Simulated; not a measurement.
# Calculated 193Ir nuclear quadrupole resonance for IrO2 at a changed volume

Cell: a structure deposited in the COD, relaxed with PBE at fixed cell and then changed (volume scaled by 1.06, ions relaxed).

Space group P4_2/mnm (No. 136); a = 4.5872, c = 3.2077 Å.

| site | Wyckoff | site symmetry | x | y | z |
| --- | --- | --- | --- | --- | --- |
| Ir | 2a | m.mm | 0.0000 | 0.0000 | 0.0000 |
| O | 4f | m.2m | 0.3085 | 0.3085 | 0.0000 |

One atom of each set is listed.

Level of theory: DFT, PBE, plane waves and PAW, scalar-relativistic, collinear spin, 420 eV cutoff, Γ-centred 10×10×15 k-points, Fermi–Dirac smearing 0.05 eV. Start moments as typed (μB): 1 on each Ir, none on the rest.

193Ir: I = 3/2, Q = 751.0 mb (year-2017 value). Static lattice, zero field.

Task: At which frequencies do the 193Ir NQR lines lie?

Result: For I = 3/2 there is one line, ν = (|C_Q|/2)(1 + η²/3)^½.

```csv
site,atoms,V_zz (10²¹ V/m²),C_Q (MHz),η,line frequencies (MHz)
Ir,2,-12.07,-219,0.18,110.2
```

Task: And for Ir-191 (I = 3/2, Q = 816.0 mb) on Ir?

Result: C_Q scales with Q to -238 MHz, with lines at 119.7 MHz.

With no gap above 0.1 eV, as in a metal, the gradients can converge slowly in k. Spin–orbit coupling is left out, which by the program's warning shifts gradients at and beside heavy atoms such as Ir by some per cent, and by up to a factor of two. Semilocal functionals can leave a metal where correlation in the d or f shell opens a gap in the real compound, and that would change the values at and beside Ir. At this changed cell the PBE pressure is -8 GPa. The start moments die out, and the run ends without spin.

The run behind this (6 atoms in its input) needed 51 s on one thread of Intel Xeon 6975P-C (Granite Rapids), with a peak memory of 1 GiB. The command was `dft run input.yaml --threads 1 --pin off --max-ram 3072MiB --backend cpu --events-out ev --progress --plain --runs-dir out`. The host was shared, so the time is rough. The program was a development build.
